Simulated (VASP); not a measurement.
InP: single point with LDA

**The experiment to reproduce.**

A printed reference work, data compilation reports, for a bulk crystal of InP at 1.6 K: band gap 1.4236 eV (direct).

The system is InP.

```
In P
1.0
     0.00000    2.91366    2.91366
     2.91366    0.00000    2.91366
     2.91366    2.91366    0.00000
In P
1 1
Direct
  0.00000 0.00000 0.00000
  0.75000 0.75000 0.75000
```

| Property | Result |
| --- | --- |
| Program | VASP 6.6.1 |
| Task | single point |
| Functional | LDA |
| Potentials or basis | VASP PAW LDA potentials, release 64 (In_d, P) |
| Cutoff | 500 eV |
| k mesh | 8 × 8 × 8 |
| Occupations | gaussian, width 0.01 eV |
| Spin | no spin polarisation |
| Dipole correction | no |
| Further INCAR settings | ALGO = Normal; EDIFF = 1e-06; NBANDS = 16 |

The pressure is 0.0 GPa and the band gap on the k mesh is 0.60 eV.

Levels at points of the mesh, in eV from the valence-band top:
```csv
k point,band 7,band 8,band 9,band 10,band 11,band 12
"(0.00, 0.00, 0.00)",0.00,0.00,0.00,0.60,3.96,3.96
"(0.50, 0.00, 0.00)",-5.92,-1.02,-1.02,1.37,4.70,4.70
"(0.50, 0.50, 0.00)",-5.94,-2.42,-2.42,1.57,2.12,9.10
```

Run time: 22 s on 1 thread of Intel(R) Xeon(R) Platinum 8259CL CPU @ 2.50GHz (Skylake/Cascade Lake), with other jobs on the host, peak memory 0.15 GiB.

Against the measured gap of InP, 1.4236 eV (direct; 1.6 K; a printed reference work, data compilation), the calculated 0.60 eV is off by -0.82 eV. Spin-orbit coupling on In is left out. The value is that of LDA, without temperature or zero-point motion. Semilocal functionals fall short of measured gaps as a rule.

Caveat: semilocal functionals underestimate gaps, and a narrow one can read as zero; spin-orbit coupling is left out, which moves the levels of the heavy elements.
